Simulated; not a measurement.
The calculation used DFT PBE, scalar-relativistic, plane waves, PAW. All cells share a 420 eV cutoff and Γ-centred k meshes spaced at most about 0.3 Å⁻¹ (about 0.25 or finer for metals, 2π included). No spin polarisation.

All energies are static (0 K, no zero-point motion).

Two forms of MoW7 were relaxed alike.

A.

```
Mo W
1.0
     6.36329    0.00000    0.00000
     0.00000    6.36329    0.00000
     0.00000    0.00000    3.18009
Mo W
1 7
Direct
  0.00000 0.00000 0.00000
  0.75045 0.24955 0.50000
  0.50000 0.50000 0.00000
  0.24955 0.75045 0.50000
  0.75045 0.75045 0.50000
  0.00000 0.50000 0.00000
  0.50000 0.00000 0.00000
  0.24955 0.24955 0.50000
```

B.

```
Mo W
1.0
     4.49982    0.00000    0.00000
     0.00000    4.49982    0.00000
     0.00000    0.00000    6.35873
Mo W
1 7
Cartesian
  0.0000 0.0000 0.0000
  0.0000 2.2499 4.7716
  2.2499 2.2499 0.0000
  0.0000 0.0000 3.1794
  2.2499 2.2499 3.1794
  2.2499 0.0000 4.7716
  0.0000 2.2499 1.5871
  2.2499 0.0000 1.5871
```

Question: Which arrangement of the elements on these sites is preferred, and by what margin?

Answer: They are level within the accuracy (under 1 meV/atom apart). The two share one framework of sites and differ in which element sits where. A has Mo and W ordered on bcc sites, space group P4/mmm (No. 123), 16.1 Å³/atom and no gap on its mesh; B has Mo and W ordered on bcc sites, space group P4/mmm (No. 123), 16.1 Å³/atom and no gap. Counting all near atoms (those within 1.25 times the shortest distance at each site; a plus sign parts nearer from farther groups), A and B both have Mo 8+6, W 8+6. In A, around Mo lie 8 W at 2.75 Å, 2 Mo at 3.18 Å and 4 W at 3.18 Å; W on a site of symmetry m2m is surrounded by 2 Mo at 2.75 Å, 6 W at 2.75–2.76 Å and 6 W at 3.18–3.19 Å; around W on a site of symmetry 4/mmm lie 8 W at 2.76 Å and 6 W at 3.18 Å; 1 more site not described. In B, around Mo lie 8 W at 2.75 Å and 6 W at 3.18 Å; W on a site of symmetry 2mm has 2 Mo at 2.75 Å, 6 W at 2.75–2.76 Å and 6 W at 3.17–3.18 Å; W on a site of symmetry 4/mmm is surrounded by 8 W at 2.75 Å, 2 W at 3.18 Å and 4 Mo at 3.18 Å; 2 more sites not described. Both come from invented guesses.

The k mesh leaves some 4 meV/atom of noise in the energy of each metallic cell. These runs have no spin–orbit coupling, which can matter for W.
